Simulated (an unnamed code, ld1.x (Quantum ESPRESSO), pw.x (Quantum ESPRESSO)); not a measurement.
# Equation-of-state test of one TM potential (rubidium (Rb))

| Item | Value |
| --- | --- |
| Element | rubidium |
| Generator | ld1.x (Quantum ESPRESSO) 7.5 |
| Type | norm-conserving Troullier–Martins (Kleinman–Bylander form) |
| Functional | PBEsol |
| Relativity | scalar-relativistic |
| Frozen core | [Kr] |
| Valence charge | 1 |
| Reference configuration | 5s1 5p0 |
| Partial waves | 5s (bound): rc 4.20 bohr; 5p (bound, empty): rc 3.60 bohr; 4d channel at 0.4 Ry: rc 3.20 bohr; 4f channel at -0.15 Ry: rc 3.95 bohr |
| Local potential | all-electron potential smoothed inside 3.05 bohr (lloc = -1) |
| Core correction | a·sin(br)/r model core inside 3.30 bohr |

Crystal test: sc Rb in pw.x 7.5, no spin, 8³ k-points, Fermi–Dirac smearing 0.01 Ry, cutoffs 50/200 Ry. The reference is all-electron LAPW (unnamed code) with the same functional, mesh and smearing; V0 and B0 come from Birch–Murnaghan fits to the pressures at five volumes. Errors are pseudo minus all-electron; Δ is the rms difference of the E(V) curves that follow from these fits, minima aligned, over ±6 % about the mean V0. Mesh and smearing are coarse, so the numbers serve the comparison and aren't converged zero-temperature values; the lattice is a test structure that the element need not adopt.

```
V (Å³/atom)  P all-electron (GPa)  P pseudo (GPa)
     89.160                  0.12            0.04
     91.507                  0.06           -0.02
     93.853                 -0.00           -0.07
     96.199                 -0.06           -0.12
     98.546                 -0.10           -0.16
```

All-electron: a0 = 4.543 Å (V0 = 93.73 Å³/atom), B0 = 2.2 GPa.

Pseudopotential: mean pressure error (GPa): -0.07; a0 (Å): 4.492; a0 error (%): -1.11; B0 error (%): +0.7; Δ (meV/atom): 1.5. This is a poor potential for the solid. Note: ghost state, extra bound levels that the all-electron valence spectrum of the same l lacks: s at -2.28 eV. A true bound ghost makes a file unfit for plane-wave use. Atomic configuration tests: 1 of 2 tests not solved or not reliable. The logarithmic derivative shows an extra or strongly shifted pseudo pole above the reference energy (p near 0.34 Ry).

At the middle volume, how do free energy and pressure move when the wave cutoff is lowered (ecutrho kept at four times it)?

```
cutoff (Ry)  shift of F (meV/atom)  shift of P (GPa)
         22                   +0.3             -0.00
         30                   +0.1             -0.00
         40                   +0.0             +0.00
```

Input at the middle volume:

```
&control
  calculation='scf', prefix='x', pseudo_dir='./', outdir='./tmp', tstress=.true., disk_io='none'
/
&system
  ibrav=0, nat=1, ntyp=1, ecutwfc=50, ecutrho=200, nbnd=7,
  occupations='smearing', smearing='fd', degauss=0.01
/
&electrons
  conv_thr=1e-09, mixing_beta=0.4, electron_maxstep=70
/
ATOMIC_SPECIES
Rb 1.0 Rb.UPF
CELL_PARAMETERS angstrom
  4.54446455 0.00000000 0.00000000
  0.00000000 4.54446455 0.00000000
  0.00000000 0.00000000 4.54446455
ATOMIC_POSITIONS crystal
Rb 0.0000 0.0000 0.0000
K_POINTS automatic
8 8 8 0 0 0
```

```bash
pw.x < Rb.scf.in > Rb.scf.out
```

Lines of the output:

```
Message from routine setup:
     using ibrav=0 with symmetry is DISCOURAGED, use correct ibrav instead
     lattice parameter (alat)  =       8.5878  a.u.
     unit-cell volume          =     633.3514 (a.u.)^3
     number of electrons       =         1.00
     number of Kohn-Sham states=            7
     kinetic-energy cutoff     =      50.0000  Ry
     charge density cutoff     =     200.0000  Ry
     scf convergence threshold =      1.0E-09
     Exchange-correlation= PBESOL
     number of k points=    35  Fermi-Dirac smearing, width (Ry)=  0.0100
     iteration #  1     ecut=    50.00 Ry     beta= 0.40
     total energy              =      -0.84716411 Ry
     estimated scf accuracy    <       0.00090165 Ry
     iteration #  2     ecut=    50.00 Ry     beta= 0.40
     total energy              =      -0.84717723 Ry
     estimated scf accuracy    <       0.00027433 Ry
     iteration #  3     ecut=    50.00 Ry     beta= 0.40
     total energy              =      -0.84790000 Ry
     estimated scf accuracy    <       0.00004011 Ry
     iteration #  4     ecut=    50.00 Ry     beta= 0.40
     c_bands:  1 eigenvalues not converged
     total energy              =      -0.84705406 Ry
     estimated scf accuracy    <       0.00367800 Ry
     iteration #  5     ecut=    50.00 Ry     beta= 0.40
     total energy              =      -0.84721122 Ry
     estimated scf accuracy    <       0.00000022 Ry
     iteration #  6     ecut=    50.00 Ry     beta= 0.40
     total energy              =      -0.84721185 Ry
     estimated scf accuracy    <       0.00000005 Ry
     iteration #  7     ecut=    50.00 Ry     beta= 0.40
     total energy              =      -0.84721187 Ry
     estimated scf accuracy    <       0.00000001 Ry
     iteration #  8     ecut=    50.00 Ry     beta= 0.40
     total energy              =      -0.84721187 Ry
     estimated scf accuracy    <       0.00000004 Ry
     iteration #  9     ecut=    50.00 Ry     beta= 0.40
     total energy              =      -0.84721187 Ry
     estimated scf accuracy    <          3.3E-09 Ry
     iteration # 10     ecut=    50.00 Ry     beta= 0.40
     the Fermi energy is    -0.5440 ev
!    total energy              =      -0.84721187 Ry
     estimated scf accuracy    <          8.3E-10 Ry
     smearing contrib. (-TS)   =      -0.00462336 Ry
     The total energy is F=E-TS. E is the sum of the following terms:
     one-electron contribution =       0.24999231 Ry
     hartree contribution      =       0.00083762 Ry
     xc contribution           =      -0.76303117 Ry
     ewald contribution        =      -0.33038726 Ry
     convergence has been achieved in  10 iterations
          total   stress  (Ry/bohr**3)                   (kbar)     P=       -0.74
     Message from routine punch:
     Nothing written, as per user request (disk_io='none')
```

The run at the middle volume (35 k-points, 10 iterations) took about 14 s on one core of a shared host (Neoverse-V1, 32 threads, 247 GiB, load 12).
